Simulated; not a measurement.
## Mn, beta-Sn type: geometry optimisation

Level of theory: DFT, RPBE, plane waves (420 eV) with PAW, scalar-relativistic. The PAW files were generated under PBE, with cores re-solved for the functional.

k-point mesh 14×14×10, Fermi-Dirac smearing 0.1 eV, no spin polarisation. Cell and atoms relax.

Starting structure:

```
CELL_PARAMETERS angstrom
-2.24386 2.24386 1.22515
2.24386 -2.24386 1.22515
2.24386 2.24386 -1.22515
ATOMIC_POSITIONS crystal
Mn 0.00000 0.00000 0.00000
Mn 0.75000 0.25000 0.50000
```

The pressure at the start is -8.4 GPa. By how much does the volume change?

From 12.34 to 10.94 Å³ per atom, -11.3 %. The final cell has a = 2.500 Å, c = 4.041 Å (c/a = 1.616).

The cell has left the beta-Sn structure type; it ends in P6_3/mmc.

How much energy does the relaxation gain?

625.2 meV per atom.

The k-point mesh keeps fewer symmetry operations than the starting structure has, so the cell can leave it.

Spin polarisation is off here; a magnetic state may lie lower.

Cost: the RPBE relaxation behind this (2 atoms in its input) needed 3.9 min of wall time on 2 threads of Arm Neoverse V2. The host was shared, and the program was a development build.
